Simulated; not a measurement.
The numbers come from plane-wave PAW DFT: r2SCAN, with U_eff = 5.49 eV on Mn d (all-electron-ortho-atomic projectors), collinear spin, 500 eV, 6×6×6 Γ-centred k points, gaussian occupations (width 0.0388 eV). Nothing was relaxed.

Computed maps in the lattice plane spanned by b (left to right, 3.96 Å, 12 points from zero) and c (bottom to top, 3.96 Å, 12 points from zero), 90° apart, at height 0.000 along a. The fields are smooth PAW ones with compensation charges, not the true ones near nuclei.

Valence density. Digits on a logarithmic scale: 0 up to 0.03 e/Å³, each further digit a factor of 1.6, 9 from 1.3 e/Å³ up:
```
999689998699
996568986569
765445654456
986433333468
998532223589
999632123699
998532223589
986433333468
765445654456
996568986569
999689998699
999799999799
```

Question: The cell is LaMnO3. Which atoms lie within 0.2 Å of this plane, and where (fractions of b and c)?

Answer: Mn at (0.00, 0.00), O at (0.50, 0.00), O at (0.00, 0.50). The whole cell:
```xyz
5
Lattice="3.9565 0.0000 0.0000 0.0000 3.9565 0.0000 0.0000 0.0000 3.9565" Properties=species:S:1:pos:R:3 pbc="T T T"
Mn    0.0000    0.0000    0.0000
O     1.9783    0.0000    0.0000
O     0.0000    1.9783    0.0000
O     0.0000    0.0000    1.9783
La    1.9783    1.9783    1.9783
```

Magnetic state (reached from a saved solution, and it need not be the lowest): Mn1 up.

Origin: a known structure type with other elements, at an estimated volume, so it need not be a known compound.

The run behind this (5 atoms in its input) needed 51 s (wall time) on one thread (processor not recorded). The program was a development build.
